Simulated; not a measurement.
The calculation used an electronic-structure code, DFT PBE, scalar-relativistic, plane waves, PAW. All cells share a 420 eV cutoff and Γ-centred k meshes spaced about 0.3 Å⁻¹ or finer (0.25 for metals, 2π included). No spin polarisation in the final relaxations.

Temperature and zero-point effects are left out. All come from trial cells, and lower structures may exist.

Question: Order these relaxed structures of Si₇B by energy, lowest first, with the energy over the lowest of them.
1. Space group P-4m2 (No. 115), tetragonal, a = 3.701 Å, c = 10.669 Å. Si on a site of symmetry -4m2 is surrounded by 4 Si at 2.34 Å; Si on a site of symmetry 2mm has 4 Si at 2.32–2.34 Å; Si on a second site of symmetry 2mm has 2 B at 2.10 Å and 2 Si at 2.38 Å; B has 4 Si at 2.10 Å; 1 more site not described.
2. Space group R-3m (No. 166), trigonal, a = 7.472 Å, c = 18.094 Å. Around Si on a site of symmetry m lie 1 B at 2.12 Å and 3 Si at 2.36–2.42 Å; Si on a second site of symmetry m has 4 Si at 2.32–2.36 Å; around Si on a site of symmetry 3m lie 4 Si at 2.33 Å; B has 1 B at 1.87 Å and 3 Si at 2.12 Å.
3. Space group P-43m (No. 215), cubic, a = 5.264 Å. Si on a site of symmetry 3m is surrounded by 1 B at 2.07 Å and 3 Si at 2.36 Å; around Si on a site of symmetry -42m lie 4 Si at 2.36 Å; B has 4 Si at 2.07 Å.

Answer: 3 (0 meV/atom), 1 (19 meV/atom), 2 (50 meV/atom). Forms: 3 Si and B ordered on diamond sites, P-43m; 1 Si and B ordered on diamond sites, P-4m2; 2 Si and B ordered on diamond sites, R-3m. Counting Si atoms around B (those within 1.25 times the shortest such distance or 1.15 times the sum of covalent radii): cell 3 has B 4; cell 1 has B 4; cell 2 has B 3. Cell 3 holds Si–Si bonds in all directions (shortest 2.36 Å); cell 1 holds Si–Si nets (shortest 2.32 Å); cell 2 holds Si–Si bonds in all directions (shortest 2.32 Å) and B–B pairs (shortest 1.87 Å). Even the lowest lies +0.11 eV/atom against the elements.

A magnetic state wasn't ruled out in cells without spin, among them P-43m, P-4m2. With atoms moved at random, P-43m and P-4m2 came back. Without a clear test, and held by symmetry: R-3m. Some structure types and database cells were kept out of the candidates from the start, so a known form may be missing.

Timing: 6 of the runs behind this (PBE cell relaxation; inputs of 8 to 16 atoms) needed 4 to 51 s of wall time each (median 15 s), on one thread of AMD EPYC 9R45 (Zen 5). Launch command: `dft run input.yaml --threads 1 --pin off --max-ram 2560MiB --backend cpu --events-out ev --progress --plain --runs-dir out`. The hosts were shared, and the program was a development build.
